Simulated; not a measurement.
## O started on a P site in zincblende GaP, 64 atoms, charge +1

All numbers come from an electronic-structure code (PAW, plane waves, no spin–orbit coupling) at the single k point (¼, ¼, ¼) without its symmetry partners. The atoms were relaxed with PBEsol in a fixed cell; other functionals are single points on those atoms unless said otherwise. The valence top and gap of the host come from its small cell on a dense mesh, with the band extrema sought between the mesh points, lined up by the mean potential, PBEsol gap 1.45 eV, HSE06 (atoms relaxed with HSE06) gap 2.24 eV. The charge correction uses an assumed dielectric constant of 11.1.

Cell: a = 10.877 Å, b = 10.877 Å, c = 10.877 Å, α = 90.00°, β = 90.00°, γ = 90.00°.

Nearest atoms after relaxation, from the placed atom (for vacancies from the middle of the vacant sites): Ga at 2.15 Å, Ga at 2.18 Å, Ga at 2.19 Å, Ga at 2.19 Å.

Chemical potentials μ are those of reference phases of the elements at zero temperature by the same functional (the usual solids, diamond for C, grey Sn, and the molecules H2, N2, O2, F2, Cl2, Br2 and S8).

```tsv
functional	E(defect) − E(host) − Σ nμ + q·E_VBM (eV)	monopole (eV)	alignment (eV)	formation energy at E_F = VBM (eV)	moment (μB)	wall time, shared host
PBEsol	-1.13	0.17	-0.02	-0.98	0 (no spin)	7.7 s on NVIDIA H100 (relaxation)
HSE06 (atoms relaxed with HSE06)	-1.25	0.17	-0.01	-1.09	0 (no spin)	55 s on NVIDIA H100 (relaxation)
```

How does the monopole term follow by hand for this cubic cell?

q²·α·e²/(4πε₀)/(2εL) with the Madelung constant α = 2.837 and e²/4πε₀ = 14.40 eV·Å: 1 × 2.837 × 14.40 / (2 × 11.1 × 10.877) = 0.17 eV.

HSE06 (atoms relaxed with HSE06) one-electron levels near the gap (the ten most localised at most), from the host's valence top, not corrected for the charge's images:

| level (eV) | spin | filling | atoms sharing it | element of the atom with most weight |
| --- | --- | --- | --- | --- |
| 1.57 | both | 0.00 | 19.5 | spread |

All elements are taken at their own reference at once; growth conditions shift these energies, within the limits that competing phases set.

One k point and a cell of this size can leave errors of several tenths of an eV in such numbers.
